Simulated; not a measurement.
All numbers below come from an electronic-structure code, DFT PBE, scalar-relativistic, plane waves, PAW, and for the lanthanide a 4f-in-core norm-conserving potential. Several structures of Tm2I3 were relaxed, and the powder pattern of one of them was computed from 10° to 70° in 2θ (λ = 1.5406 Å; lines under 1 % are left out).

Cu Kα1 powder pattern (kinematic, no thermal factors).
| 2θ (°) | relative intensity |
| --- | --- |
| 10.02 | 100 |
| 17.39 | 15 |
| 20.11 | 11 |
| 23.08 | 30 |
| 25.22 | 25 |
| 26.70 | 22 |
| 29.05 | 9 |
| 30.36 | 4 |
| 30.80 | 7 |
| 35.20 | 31 |
| 35.58 | 21 |
| 36.69 | 10 |
| 38.48 | 5 |
| 40.87 | 2 |
| 42.52 | 37 |
| 43.79 | 12 |
| 44.73 | 5 |
| 47.16 | 3 |
| 47.17 | 5 |
| 47.46 | 2 |
| 48.35 | 4 |
| 50.65 | 2 |
| 50.92 | 7 |
| 51.75 | 2 |
| 51.77 | 2 |
| 53.13 | 4 |
| 55.02 | 1 |
| 55.03 | 6 |
| 57.14 | 1 |
| 57.38 | 3 |
| 58.16 | 3 |
| 59.44 | 1 |
| 60.20 | 13 |
| 60.44 | 2 |
| 61.20 | 4 |
| 63.16 | 6 |
| 63.41 | 4 |
| 64.14 | 2 |
| 67.03 | 3 |
| 68.20 | 9 |
| 68.91 | 2 |
| 69.14 | 3 |
| 69.83 | 1 |

Question: Which structure gives it?
A.

```
Tm I
1.0
    10.18996    0.00000    0.00000
    -5.09498    8.82476    0.00000
     0.00000    0.00000    3.85024
Tm I
2 3
Direct
  0.33333 0.66667 0.00000
  0.66667 0.33333 0.00000
  0.50000 0.00000 0.00000
  0.00000 0.50000 0.00000
  0.50000 0.50000 0.00000
```

B.

```
Tm I
1.0
     5.91454    0.00000    0.00000
     0.00000    5.91454    0.00000
     0.00000    0.00000    5.91454
Tm I
2 3
Direct
  0.50000 0.50000 0.50000
  0.00000 0.00000 0.00000
  0.50000 0.00000 0.00000
  0.00000 0.50000 0.00000
  0.00000 0.00000 0.50000
```

C.

```
Tm I
1.0
     4.51607    0.00000    0.00000
     0.00000    4.51607    0.00000
     0.00000    0.00000   14.02698
Tm I
2 3
Direct
  0.00000 0.00000 0.00000
  0.50000 0.50000 0.00000
  0.50000 0.50000 0.80112
  0.50000 0.50000 0.19888
  0.50000 0.50000 0.50000
```

Answer: A. Its strongest line, at 2θ = 10.02°, has d = λ/(2 sin θ) = 8.825 Å and is the (1 0 0) reflection of the conventional P6/mmm cell with a = 10.190 Å, c = 3.850 Å. The others have their strongest lines at 30.2° (B); 27.9° (C).

The cells needn't be stable.

The lanthanide is trivalent by construction, without f bands, f moments or other valences.
